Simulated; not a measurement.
# Y on Mg(0001): change of the work function

How does Y on the fcc site change the work function of Mg(0001) as the layer fills?

Main program and level: unnamed code; plane-wave DFT, PBE, built-in PAW.

**1. The starting structure**

The cell holds 4 atoms: 4 Mg. Cell: a = 3.210 Å, b = 3.210 Å, c = 25.820 Å, α = 90.0°, β = 90.0°, γ = 60.0°. Vacuum lies along c.

**2. The clean slab**

The bare slab comes first, as the zero from which every change is counted. The two lowest layers are held at bulk places and the upper ones relax. The dipole correction removes the false field that a one-sided slab makes across the periodic vacuum, so each face gets a flat vacuum level of its own.

input.yaml

```yaml
crystal:
  lattice:
    - [3.21, 0.0, 0.0]
    - [1.605, 2.7799415461, 0.0]
    - [0.0, 0.0, 25.81956]
  atoms:
    - { symbol: Mg, position: [0.6666666667, 0.6666666667, 0.3485729424] }
    - { symbol: Mg, position: [0.0, 0.0, 0.4495243141] }
    - { symbol: Mg, position: [0.6666666667, 0.6666666667, 0.5504756859] }
    - { symbol: Mg, position: [0.0, 0.0, 0.6514270576] }
kpoints:
  mp_grid: { grid: [12, 12, 1] }
hamiltonian:
  xc: pbe
scf:
  occupations: { method: fermi_dirac, width: 0.1 }
  convergence: { dr2_threshold: 1.0e-08 }
efield:
  axis: 3
  dipole_correction: true
  ramp_position: 0.97
  ramp_width: 0.06
relax:
  f_tol: 0.02
  max_steps: 60
  constraints: [{ sites: [0, 1] }]
output:
  write_potential: true
  write_density: true
  volumetric_format: npy
```

The run is started by

```sh
> dft run input.yaml --threads 4 --pin off --max-ram 16384MiB --backend cpu --events-out ev --progress --plain --runs-dir out
```

Numbers of over 12 decimals in the logs are rounded to 6 here.

Log:

```text
Engine: dft, aarch64-unknown-linux-gnu
Pseudopotentials: kind: paw
Pseudopotential: Mg, paw, valence charge 10, recommended cutoff 420 eV (normal), Mg.paw
Functional definition: PBE
  parameter kappa = 0.804
  parameter beta = 0.066725
  exchange = pbe_x(kappa = kappa, mu = beta*pi^2/3)
  correlation = pbe_c(beta = beta)
Crystal: 4 atoms, lattice volume = 230.404 Å³
Basis set: ecut = 420 eV, 4575 PW (Γ), exchange–correlation on 48×48×360 points (8 copies of the dense FFT grid, shifted against one another)
Bands: 24, of which v1, the nominal top of the filled ones, is band 20 counted from 1 (19 counted from 0)
Symmetry: 6 space group operations
k-points: 19 of 144 (time reversal used)
Non-local potential: Mg, projectors of the file, l = 0: 3, l = 1: 2, l = 2: 1
PAW form: soft (Blöchl's): semilocal exchange-correlation on the pseudo side does not see the compensation charge
PAW one-centre angular grid: Mg, 110 points (default); XC on 64 Gauss nodes
Initial density: superposition of atomic densities (neutral atoms: chi_scale 0, normalization atom), corrected by the library's trained network
Initial wavefunctions: pseudopotential atomic-orbital guess
Functional: x = pbe(κ = 0.804, μ = 0.219515), c = pbe(β = 0.066725)
SCF iter   1: F=—  HF=-7694.613554 eV  |F-HF|=—  |Δ(HF+E_count)|=         —  Δρ=7.47e-4  dr2=5.39e-3  ethr=1.77e-3  p=0.000 e·Å  D=2.46e-14 V/Å  ΔV_dip=-0.00 eV  dr2_dipole=1.19e-8  V_vac-E_F(+/−)=3.79/3.79 eV  ⟨swp⟩=8.1  Hψ=2477  notcnv=0
efield: sawtooth ramp at fractional position 0.9700 (set: `efield.ramp_position`, or a place that a band, a saddle search or an elastic batch's reference lends), width 0.0600; the density the first Hamiltonian is built on has a dipole p = 0.000 e·Å; the dipole correction subtracts the counter field D = 2.46e-14 V/Å, which shifts the + side's vacuum level by -0.00 eV against the − side's; the planar-averaged density in the ramp window peaks in size at 1.5e-5 e/Å³
preconditioner: auto → LDOS  [metal: Δε(μ)=0.163 eV  Ē_g=4.548 eV  σ=0.100 eV  W_gap=0.39  n_scr=16 (ndim 8)  ℏωp=6.9 eV  f_vac=0.528  D(μ)=2.23/eV (n_scr^D=10)  β→1.0]
SCF iter   2: F=—  HF=-7694.613895 eV  |F-HF|=—  |Δ(HF+E_count)|=   3.41e-4  Δρ=2.82e-4  dr2=3.90e-4  ethr=1.35e-5  p=0.000 e·Å  D=1.21e-5 V/Å  ΔV_dip=-0.00 eV  dr2_dipole=1.36e-8  V_vac-E_F(+/−)=3.82/3.82 eV  ⟨swp⟩=2.1  Hψ=706  notcnv=0
SCF iter   3: F=—  HF=-7694.613927 eV  |F-HF|=—  |Δ(HF+E_count)|=   3.18e-5  Δρ=9.30e-5  dr2=4.23e-5  ethr=9.74e-7  p=-0.000 e·Å  D=-5.78e-8 V/Å  ΔV_dip=0.00 eV  dr2_dipole=1.56e-10  V_vac-E_F(+/−)=3.80/3.80 eV  ⟨swp⟩=2.3  Hψ=617  notcnv=0
SCF iter   4: F=—  HF=-7694.613950 eV  |F-HF|=—  |Δ(HF+E_count)|=   2.27e-5  Δρ=2.68e-5  dr2=4.91e-6  ethr=1.06e-7  p=-0.000 e·Å  D=-1.87e-7 V/Å  ΔV_dip=0.00 eV  dr2_dipole=4.57e-11  V_vac-E_F(+/−)=3.79/3.79 eV  ⟨swp⟩=2.0  Hψ=527  notcnv=0
SCF iter   5: F=—  HF=-7694.613928 eV  |F-HF|=—  |Δ(HF+E_count)|=   2.16e-5  Δρ=6.90e-6  dr2=4.91e-7  ethr=1.23e-8  p=-0.000 e·Å  D=-1.87e-7 V/Å  ΔV_dip=0.00 eV  dr2_dipole=4.51e-11  V_vac-E_F(+/−)=3.79/3.79 eV  ⟨swp⟩=2.1  Hψ=509  notcnv=0
SCF iter   6: F=—  HF=-7694.613928 eV  |F-HF|=—  |Δ(HF+E_count)|=   2.89e-7  Δρ=1.60e-6  dr2=2.03e-8  ethr=1.23e-9  p=-0.000 e·Å  D=-9.95e-8 V/Å  ΔV_dip=0.00 eV  dr2_dipole=1.03e-12  V_vac-E_F(+/−)=3.79/3.79 eV  ⟨swp⟩=2.0  Hψ=530  notcnv=0
SCF iter   7: F=-7694.613928 eV  HF=-7694.613928 eV  |F-HF|=7.70e-10  |Δ(HF+E_count)|=   7.81e-9  Δρ=3.80e-7  dr2=3.37e-10  ethr=2.50e-11  p=-0.000 e·Å  D=-9.49e-9 V/Å  ΔV_dip=0.00 eV  dr2_dipole=6.65e-13  V_vac-E_F(+/−)=3.79/3.79 eV  ⟨swp⟩=8.7  Hψ=2636  notcnv=0
SCF 1 converged in 7 iterations: F = -7694.613928 eV  dr2 = 3.37e-10
  greatest PAW one-centre occupation: 1.000 electrons in one spin orbital (limit 2), on the Mg atom at site 2 (counted from 0), in its partial waves of l = 0
relax step   1: F+E_penalty+E_count = -7694.61392834 eV  Δ(F+E_penalty+E_count) = +0.000e0 eV  max|allowed force component| = 4.415e-2 eV/Å  Δτ_max = 0.0000 Å  (7 SCF iters, accepted)
Initial density: handed on by an earlier stage of this run
Initial wavefunctions: those handed on with the density
iter 1 solved again at ethr=7.55e-6 eV; its pass at ethr=3.10e-3 eV (dr2=3.02e-3 eV) is discarded
SCF iter   1: F=—  HF=-7694.614720 eV  |F-HF|=—  |Δ(HF+E_count)|=         —  Δρ=2.19e-4  dr2=9.85e-4  ethr=7.55e-6  p=-0.000 e·Å  D=-2.58e-8 V/Å  ΔV_dip=0.00 eV  dr2_dipole=5.18e-5  V_vac-E_F(+/−)=3.79/3.79 eV  ⟨swp⟩=2.3  Hψ=1585  notcnv=0
efield: sawtooth ramp at fractional position 0.9700 (set: `efield.ramp_position`, or a place that a band, a saddle search or an elastic batch's reference lends), width 0.0600; the density the first Hamiltonian is built on has a dipole p = -0.000 e·Å; the dipole correction subtracts the counter field D = -2.58e-8 V/Å, which shifts the + side's vacuum level by +0.00 eV against the − side's; the planar-averaged density in the ramp window peaks in size at 3.7e-7 e/Å³
preconditioner: auto → LDOS  [metal: Δε(μ)=0.173 eV  Ē_g=4.535 eV  σ=0.100 eV  W_gap=0.41  n_scr=16 (ndim 8)  ℏωp=6.9 eV  f_vac=0.529  D(μ)=2.24/eV (n_scr^D=10)  β→1.0]
SCF iter   2: F=—  HF=-7694.614661 eV  |F-HF|=—  |Δ(HF+E_count)|=   5.90e-5  Δρ=7.35e-5  dr2=3.77e-5  ethr=2.46e-6  p=-0.000 e·Å  D=-6.75e-5 V/Å  ΔV_dip=0.00 eV  dr2_dipole=1.71e-6  V_vac-E_F(+/−)=3.79/3.79 eV  ⟨swp⟩=2.0  Hψ=503  notcnv=0
SCF iter   3: F=—  HF=-7694.614690 eV  |F-HF|=—  |Δ(HF+E_count)|=   2.95e-5  Δρ=2.08e-5  dr2=3.89e-6  ethr=9.43e-8  p=0.000 e·Å  D=9.60e-5 V/Å  ΔV_dip=-0.00 eV  dr2_dipole=1.73e-10  V_vac-E_F(+/−)=3.79/3.79 eV  ⟨swp⟩=2.0  Hψ=776  notcnv=0
SCF iter   4: F=—  HF=-7694.614664 eV  |F-HF|=—  |Δ(HF+E_count)|=   2.60e-5  Δρ=5.71e-6  dr2=4.02e-7  ethr=9.73e-9  p=0.000 e·Å  D=1.11e-4 V/Å  ΔV_dip=-0.00 eV  dr2_dipole=1.70e-8  V_vac-E_F(+/−)=3.79/3.79 eV  ⟨swp⟩=2.0  Hψ=522  notcnv=0
SCF iter   5: F=-7694.614664 eV  HF=-7694.614664 eV  |F-HF|=2.90e-9  |Δ(HF+E_count)|=   3.01e-8  Δρ=1.43e-6  dr2=7.83e-9  ethr=2.50e-11  p=0.000 e·Å  D=1.31e-4 V/Å  ΔV_dip=-0.00 eV  dr2_dipole=1.09e-9  V_vac-E_F(+/−)=3.79/3.79 eV  ⟨swp⟩=7.8  Hψ=2951  notcnv=0
SCF 2 converged in 5 iterations: F = -7694.614664 eV  dr2 = 7.83e-9
  greatest PAW one-centre occupation: 1.000 electrons in one spin orbital (limit 2), on the Mg atom at site 1 (counted from 0), in its partial waves of l = 0
relax step   2: F+E_penalty+E_count = -7694.61466413 eV  Δ(F+E_penalty+E_count) = -7.358e-4 eV  max|allowed force component| = 1.544e-2 eV/Å  Δτ_max = 0.0287 Å  (5 SCF iters, accepted)
NSCF: frozen V_eff on 19 k-points
the band table was solved once a step of the walk had ended and its energy, with any forces and stress, was formed, with the checks that follow a solve (2497 applications of the Hamiltonian). They found nothing against the state; the energy, forces and stress were not computed again (output.eigenvalues in the input reference)
WARN: The output density's exchange-correlation potential varies sharply where the density is thin. Do not read a vacuum level from v_tot or v_xc, or from such a field of the output density. On a cell that repeats whose density bears no net charge and no dipole along the vacuum's axis use v_es (v_loc + v_h of the components); under efield.dipole_correction with no amplitude use v_es + v_field, which holds any externa [...]
SCF converged after 5 iterations
Free energy (F): -7694.614664 eV
Harris-Foulkes:  -7694.614664 eV  (|F-HF|=2.90e-9)
Internal energy: -7694.543245 eV  (E = F + TS)
E sigma→0 (E₀):  -7694.578954 eV
Entropy (-TS):   -0.071420 eV (-17.855 meV/atom)
Fermi energy:    0.029478 eV
Dipole field:    D = 0.000172 V/Å  (p = 0.000219 e·Å, saw-weighted, corrected)
Work function:   Φ+ = 3.7873 eV   Φ− = 3.7918 eV
Levels:          The Fermi level and band energies are counted from a zero that moves with the ramp; work functions are not
--- Per-component energies (eV) ---
  E_band       = -1655.090313
  E_kinetic    = 297.500953
  E_local      = -32041.579238  (includes V_loc(G=0)·N_el)
  E_nonlocal   = 383.077103
  E_hartree    = 14982.417456
  E_xc         = -112.093321
  E_vxc        = -144.525410  (∫ρ·V_xc dr)
  E_paw        = -1170.697246  (= ΣΔE_a)
  E_vpaw       = -114.398191  (= ΣTr[D̂ρ^β])
  E_aug_tail   = -0.000015  (compensation charges beyond the density's cutoff)
  E_efield     = 0.000000  (sawtooth field / dipole correction)
  E_vefield    = -0.000058  (∫n·V_field dr)
  E_ewald      = 9966.831063
  E_smearing   = -0.071420  (= −TS)
  E_closure    = -0.000000  (closes the sum)
  Σ components = -7694.614664   (vs F -7694.614664, Δ=0.00e0)
--- Forces (eV/Å), atoms counted from 1 ---
  atom   1  Mg    -0.00000000     0.00000000    -0.04352536
  atom   2  Mg     0.00000000    -0.00000000     0.03942650
  atom   3  Mg    -0.00000000     0.00000000    -0.01135302
  atom   4  Mg     0.00000000    -0.00000000     0.01543563
  max |Σ_I F_I| component: 1.63e-5 eV/Å
--- Band table (eV; the first three rows and the last of 19) ---
  k-point 0: bands = [... 16 lower, -6.5118, -5.7358, -4.4563, -2.7079, -0.9499, 1.2324, 2.8336, 3.6962]
  k-point 1: bands = [... 16 lower, -6.3761, -5.6010, -4.3227, -2.5750, -0.8237, 1.3598, 2.9633, 3.8279]
  k-point 2: bands = [... 16 lower, -5.9704, -5.1979, -3.9232, -2.1781, -0.4451, 1.7374, 3.3475, 4.2198]
  k-point 18: bands = [... 16 lower, -0.2640, -0.2571, -0.2503, 0.4095, 0.4203, 0.4303, 1.5893, 2.1911]
--- Relaxed structure (2 steps of the walk, 2 accepted, 0 SCFs on fresh bases) ---
  F+E_penalty+E_count = -7694.61466413 eV   max|allowed force component| = 1.544e-2 eV/Å
  atoms:
    - { symbol: Mg, position: [0.666667, 0.666667, 0.348573] }
    - { symbol: Mg, position: [0.0, 0.0, 0.449524] }
    - { symbol: Mg, position: [0.666667, 0.666667, 0.550673] }
    - { symbol: Mg, position: [0, 0, 0.652538] }
```

It took 4.5 s on 4 threads of Arm Neoverse V1, shared host; peak memory 0.48 GiB.

The steps of the relaxation:

| step | energy less that of the first step (eV) | largest force component (eV/Å) |
| --- | --- | --- |
| 1 | 0.0000 | 0.0442 |
| 2 | -0.0007 | 0.0154 |

The run keeps the 6 symmetry operations that it works with, so distortions that break them were not tested.

The atoms that moved most (Å):

```
atom     dx     dy     dz  length
 Mg4  0.000  0.000  0.029   0.029
 Mg3  0.000  0.000  0.005   0.005
```

Final coordinates:

```xyz
4
Lattice="3.2100 0.0000 0.0000 1.6050 2.7799 0.0000 0.0000 0.0000 25.8196" Properties=species:S:1:pos:R:3
Mg    3.2100    1.8533    9.0000
Mg    0.0000    0.0000   11.6065
Mg    3.2100    1.8533   14.2181
Mg    0.0000    0.0000   16.8482
```

Numbers from this step:

```yaml
energy_at_zero_smearing: -7694.5790 eV
work_function_upper_face: 3.787 eV
dipole_along_the_normal: 2.19e-4 e·Å
```

Running mean over 2.60652 Å of the planar mean; the ramp of the sawtooth is left out. Table of electron's electrostatic potential energy less the Fermi level by z:

```csv
z (Å),electron's electrostatic potential energy less the Fermi level (eV)
3.5,3.79
4.0,3.79
4.5,3.79
5.0,3.78
5.5,3.74
6.0,3.64
6.5,3.35
7.0,2.60
7.5,0.686
8.0,-2.09
8.5,-3.58
9.0,-4.02
9.5,-4.07
10.0,-4.04
10.5,-4.02
11.0,-4.01
11.5,-4.00
12.0,-3.99
12.5,-3.98
13.0,-3.98
13.5,-3.99
14.0,-4.00
14.5,-3.99
15.0,-3.95
15.5,-3.89
16.0,-3.97
16.5,-4.06
17.0,-3.95
17.5,-3.30
18.0,-1.31
18.5,1.45
19.0,2.90
19.5,3.47
20.0,3.68
20.5,3.75
21.0,3.78
21.5,3.78
22.0,3.79
22.5,3.79
```

The relaxation took 2 steps and lowered the energy by 7.4e-4 eV; the largest force on the free atoms ends at 0.015 eV/Å.

The work function of the upper face is 3.79 eV.

(Part 1 of 3 ends here.)

[Logs are printed without paths, hosts, clocks, repeated set-up lines and the standing remarks that a program may print on its own settings, such as how far it seeks lower states.]

[Hosts, paths, dates, database ids (printed as entryN), source tags and the programs' standing remarks are cut or masked in the printed files.]

[Maps of the electrostatic potential energy from the program leave out the sawtooth potential of an applied field or a dipole correction, so their vacuum need not be flat; planar profiles and work functions include it.]
